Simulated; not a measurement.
The elements of this relaxed trial crystal are hidden behind letters.

```
lattice vectors (Å)
   3.9632    0.0000    0.0000
  -1.9816    3.4322    0.0000
   0.0000    0.0000    6.5343
fractional positions
X 0.6667 0.3333 0.9923
X 0.0000 0.0000 0.5079
Z 0.0000 0.0000 0.8745
Q 0.6667 0.3333 0.3733
```

These are results of DFT PBE, scalar-relativistic, plane waves, PAW, not measurements. Plane waves to 420 eV, a 12×12×4 mesh through Γ for the 4-atom cell and 0.02 eV Gaussian smearing; no spin polarisation.

- Space group: P3m1 (No. 156)
- Conventional cell: a = 3.963 Å, c = 6.534 Å
- Volume per atom: 22.22 Å³
- Density: 4.58 g/cm³
- Formation energy: −0.371 eV/atom
- Gap on the 12×12×4 mesh of the 4-atom cell: 0.71 eV

Energies are uncorrected and count from the elements' standard states at the same level.

Question: X is a p-block element of period 4, Z is a p-block element of period 3 and Q is a p-block element of period 4. Which elements are they?

Answer: X = Ga, Z = P, Q = As, so the formula is Ga2AsP. Density times volume gives a mean mass of 4.58 × 22.22/1.6605 = 61.3 u per atom, and this set has 61.3 u. Ga on its first site is surrounded by 3 P at 2.41 Å and 1 As at 2.49 Å; P is surrounded by 4 Ga at 2.40–2.41 Å; As has 4 Ga at 2.45–2.49 Å; 1 more site not described. Other sets within the hints have nearly the same mass, so mass alone doesn't settle it; this one was computed.

Kohn–Sham gaps at this level usually fall short of measured ones. A later test with randomly moved atoms came back to the same energy, though modes that don't fit the test's cell weren't probed.

Wall time of the runs with 4 atoms in the input, where recorded: PBE single point, 5.8 s; PBE cell relaxation, 46 s. They ran on one thread of Arm Neoverse V2. Launch command: `dft run input.yaml --threads 1 --pin off --max-ram 3072MiB --backend cpu --events-out ev --progress --plain --runs-dir out`. The times give a sense of scale, and aren't a controlled comparison. The hosts were shared, and the program was a development build.
